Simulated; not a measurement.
AlN, before and after

The cell of AlN is invented: ordered vacancies on the anion sites of rutile (Cmmm, No. 65) (occupants of the shared sites, in ratio, N: 2, vacant: 2). Lengths were set from tabulated atomic sizes, so they are only a guess.

start.cif

```cif
data_structure
_symmetry_space_group_name_H-M 'P 1'
_symmetry_Int_Tables_number 1
_cell_length_a 4.6581
_cell_length_b 4.6581
_cell_length_c 3.0278
_cell_angle_alpha 90.000
_cell_angle_beta 90.000
_cell_angle_gamma 90.000
_cell_volume 65.70
loop_
_atom_site_label
_atom_site_type_symbol
_atom_site_fract_x
_atom_site_fract_y
_atom_site_fract_z
_atom_site_occupancy
Al1 Al 0.00000 0.00000 0.00000 1
Al2 Al 0.50000 0.50000 0.50000 1
N1 N 0.69500 0.30500 0.00000 1
N2 N 0.30500 0.69500 0.00000 1
```

Computed with an electronic-structure code, DFT PBE, scalar-relativistic, plane waves, PAW. Cutoff 420 eV, Gaussian smearing, Γ-centred meshes. Cell and atoms relax first on a coarse mesh and then on a converged one. In between, the cell is made exact in the group found at 0.06 Å. The steps can't lower the symmetry of their start. No spin polarisation in the relaxation; trial moments died out in a coarse test.

end.cif

```cif
data_structure
_symmetry_space_group_name_H-M 'P 1'
_symmetry_Int_Tables_number 1
_cell_length_a 5.5269
_cell_length_b 5.5269
_cell_length_c 2.9503
_cell_angle_alpha 90.000
_cell_angle_beta 90.000
_cell_angle_gamma 115.129
_cell_volume 81.59
loop_
_atom_site_label
_atom_site_type_symbol
_atom_site_fract_x
_atom_site_fract_y
_atom_site_fract_z
_atom_site_occupancy
Al1 Al 0.00000 0.00000 0.00000 1
Al2 Al 0.50000 0.50000 0.50000 1
N1 N 0.70847 0.70847 0.00000 1
N2 N 0.29153 0.29153 0.00000 1
```

The symmetry stays Cmmm (No. 65). The volume per atom grows by 24.2 %, from 16.4 to 20.4 Å³. The shortest distance goes from 1.99 Å (Al–N) to 1.73 Å (Al–N). The energy falls by about 0.36 eV/atom (the start's value is from the coarse mesh). The end is written in a standard setting, so origin, axes and order of atoms can differ from the start's.

For AlN, the volume per atom is 20.4 Å³. The density is 1.7 g/cm³. The formation energy is −0.114 eV/atom. The gap on the 8×8×12 mesh of the 4-atom cell is 0.10 eV.

The zero of energy is the elements' standard structures at the same level (N₂ as a molecule); no fitted shifts are applied.

The last run used Gaussian smearing of 0.01 eV. Weakly bound directions are ill-defined at this level, which has no dispersion term. Kohn–Sham gaps at this level usually fall short of measured ones. Small gaps are read on the mesh alone, and bands can cross between its points. Symmetry constrained the relaxation, so the result can be a saddle point. In all, the 4 runs took 5.8 min on 1 thread of AMD EPYC 7R43 64-Core Processor (Zen 3) (shared host). Another cell of AlN relaxed alike, in Pnma, lies 1.18 eV/atom lower, so this cell isn't the stable form at this level.
